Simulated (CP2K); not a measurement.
Runs of CP2K 2026.2 on CuO. The structure is hexagonal, space group P6_3/mmc (No. 194). Conventional cell: a = 3.180 Å, b = 3.180 Å, c = 4.431 Å, α = 90.00°, β = 90.00°, γ = 120.00°. Cu (site symmetry -3m) has 6 O at 2.14 Å and 2 Cu at 2.22 Å as nearest neighbours. O (site symmetry -6m2) has 6 Cu at 2.14 Å as nearest neighbours. Measurements of this composition are mostly on another form, of space group No. 15.

```csv
potentials or basis,ADDED_MOS,gap on the mesh (eV),pressure (GPa)
"GTH_POTENTIALS Cu GTH-PBE-q11, O GTH-PBE-q6; SZV-MOLOPT-SR-GTH basis",[9],none,(a)
"GTH_POTENTIALS Cu GTH-PBE-q11, O GTH-PBE-q6; DZVP-MOLOPT-SR-GTH basis",[20],none,8.9
"GTH_POTENTIALS Cu GTH-PBE-q11, O GTH-PBE-q6; TZVP-MOLOPT-SR-GTH, TZVP-MOLOPT-GTH basis",[20],none,8.6
"POTENTIAL_UZH Cu GTH-PBE-q11, O GTH-PBE-q6; TZV2P-MOLOPT-PBE-GTH basis",[20],none,8.9
"POTENTIAL_UZH Cu GTH-PBE-q11, O GTH-PBE-q6; ccGRB-D basis",[20],none,12.2
"POTENTIAL_UZH Cu GTH-PBE-q11, O GTH-PBE-q6; DZVP-MOLOPT-PBE-GTH basis",[20],none,9.5
"POTENTIAL_UZH Cu GTH-PBE-q11, O GTH-PBE-q6; TZVP-MOLOPT-PBE-GTH basis",[20],none,(b)
```

Alike in all rows: task atomic charges; level PBE; no spin polarisation; cell as given; k mesh 10 × 10 × 6; smearing fermi-dirac 0.05 eV.

Estimate the missing entries.

(a) 16.1; (b) 9.1.

Caveats: the basis of atomic orbitals isn't converged, which shifts pressures, moduli and gaps; the run has no spin polarisation; semilocal functionals often make such compounds metallic where correlation or magnetic order opens a gap, which also shifts bond lengths; a minimal basis gives rough bond lengths, pressures and levels (some runs).

A gap of «none» marks a metal or a gap under the smearing width.

Time and hardware: 7 timed runs behind this (inputs of 4 atoms) took 28 s to 4.1 min of wall time each (median 1.9 min), on 2 MPI ranks of Arm Neoverse N1. Launch command: `OMP_NUM_THREADS=1 mpirun -n 2 cp2k.psmp -i cuo_charges.inp -o cuo_charges.out`. The hosts were shared with other jobs, which can slow a run.
